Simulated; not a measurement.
Theory: DFT PBE, scalar-relativistic, plane waves, PAW. Each cell gets a short relaxation within its symmetry: 420 eV, a coarse mesh through Γ, smearing of 0.2 eV, at most 16 steps to 0.08 eV/Å and 0.8 GPa. No spin polarisation. Energies are free energies per atom, good to about 0.1 eV/atom between metallic cells, end volumes are rough, and groups of ends are read at 0.1 Å.

Two trial cells of Cd₃In₃O₂, not yet relaxed:

A.

```
CELL_PARAMETERS angstrom
4.44256 0.00000 0.00000
-2.22128 3.84737 0.00000
0.00000 0.00000 10.78452
ATOMIC_POSITIONS crystal
Cd 0.33333 0.66667 0.00000
Cd 0.66667 0.33333 0.00000
Cd 0.00000 0.00000 0.00000
In 0.50000 0.00000 0.50000
In 0.00000 0.50000 0.50000
In 0.50000 0.50000 0.50000
O 0.00000 0.00000 0.23163
O 0.00000 0.00000 0.76837
```

B.

```
CELL_PARAMETERS angstrom
3.32000 0.00000 0.00000
0.00000 3.32000 0.00000
0.00000 0.00000 14.40000
ATOMIC_POSITIONS crystal
Cd 0.00000 0.00000 0.33333
Cd 0.00000 0.00000 0.66667
Cd 0.00000 0.00000 0.00000
In 0.50000 0.50000 0.16667
In 0.50000 0.50000 0.83333
In 0.50000 0.50000 0.50000
O 0.00000 0.00000 0.16667
O 0.00000 0.00000 0.83333
```

Task: Does the order of the two change on relaxation?

Result: As given, B is lower by 2.53 eV/atom. Relaxed, B is lower by 0.38 eV/atom, so the order holds. A goes from P6/mmm at 23.0 Å³/atom to P6/mmm at 23.6 Å³/atom and gains 2.24 eV/atom. B goes from P4/mmm at 19.8 Å³/atom to P4/mmm at 20.2 Å³/atom and gains 0.09 eV/atom. The closest pair in A goes from In–In at 2.22 Å to Cd–O at 2.00 Å. At the end: counting Cd or In atoms around O (for each partner element, those within 1.25 times its shortest distance or 1.15 times the sum of covalent radii, where it is the nearest in units of that sum or under 1.3), A has O 1 and B has O 5. The lowest end among all the guesses of this search lies 0.26 eV/atom under the better of the two.

Timing: of two of the runs behind this (PBE cell relaxation; inputs of 8 atoms), the shorter took 44 s of wall time and the longer 65 s, on one thread of Intel Xeon 6975P-C (Granite Rapids). Launch command: `dft run input.yaml --threads 1 --pin off --max-ram 2560MiB --backend cpu --events-out ev --progress --plain --runs-dir out`. The hosts were shared with other jobs. The program was a development build.
